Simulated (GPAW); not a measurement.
Wanted: an ASE script for a GPAW 26.7.0 run.

- Task: relaxation of cell and atoms
- Functional: RPBE
- Potentials or basis: the program's PAW data sets (release 1.2.1) made for this functional
- Cutoff: 800 eV
- Basis: pw
- k mesh: 8 × 8 × 7
- Occupations: fermi-dirac, width 0.05 eV
- Spin: collinear spin, ferromagnetic start
- Starting moments: [2.0, 0.0] μB
- Maxiter: 150
- Optimizer: BFGS
- Fmax: 0.02 eV/Å
- Max steps: 60
- Convergence: density=1e-05 forces=0.0001

The system is CoO.

```
Co O
1.0
     2.82845    0.00000    0.00000
    -1.41423    2.44951    0.00000
     0.00000    0.00000    2.72172
Co O
1 1
Direct
  0.00000 0.00000 0.50000
  0.66667 0.33333 0.00000
```

The cell was built by a generator and needn't be a form met in nature.

These files were run (other wordings do the same):

run.py

```python
from ase import Atoms
from ase.filters import FrechetCellFilter
from ase.io import write
from ase.optimize import BFGS
from gpaw import GPAW, PW

atoms = Atoms(['Co', 'O'],
              cell=[[2.8284514434, 0.0, 0.0],
                    [-1.4142257217, 2.4495108034, 0.0],
                    [0.0, 0.0, 2.72172]],
              scaled_positions=[[0.0, 0.0, 0.5],
                                [0.6666666667, 0.3333333333, 0.0]],
              pbc=True)
atoms.set_initial_magnetic_moments([2.0, 0.0])

calc = GPAW(mode=PW(800),
            xc='RPBE',
            kpts={'size': (8, 8, 7), 'gamma': True},
            occupations={'name': 'fermi-dirac', 'width': 0.05},
            nbands=17,
            convergence={'density': 1e-05, 'forces': 0.0001},
            maxiter=150,
            txt='gpaw.txt')
atoms.calc = calc
opt = BFGS(FrechetCellFilter(atoms), trajectory='relax.traj', logfile='-')
done = opt.run(fmax=0.02, steps=60)
calc.write('gs.gpw')
write('result.traj', atoms)
print('Converged:', done)
print('Cell:', atoms.cell.cellpar().round(4))
print('Volume:', round(atoms.get_volume(), 4))
print(atoms.get_scaled_positions().round(5))
```

Potentials or basis: the program's PAW data sets (release 1.2.1) made for this functional, pw.

The run is started by

```console
$ OMP_NUM_THREADS=1 python run.py
```

Results of the run:

The relaxed volume is 9.79 Å³/atom and the relaxed cell is a = 2.867 Å, b = 2.867 Å, c = 2.751 Å, α = 90.00°, β = 90.00°, γ = 120.00°. The space group after relaxing (to 0.05 Å) is P-6m2 (No. 187), the energy gained by relaxing is 7.7 meV/atom and the ionic steps are 7. The pressure after relaxing is -0.2 GPa. The band gap on the k mesh is none (metal or under the smearing width), the net moment is 3.00 μB per cell and the site moments are Co +2.55; O +0.30 μB.

Caveat: each step starts from the last one's moments, so a moment once lost doesn't come back; the real-space grid changes only in steps as the cell moves; a cell with one magnetic atom can't hold antiferromagnetic order, which such compounds often take; semilocal functionals often make such compounds metallic where correlation or magnetic order opens a gap, which also shifts bond lengths.

It took 2.9 min on 1 thread of Arm Neoverse V1, with other jobs on the host, peak memory 0.25 GiB.
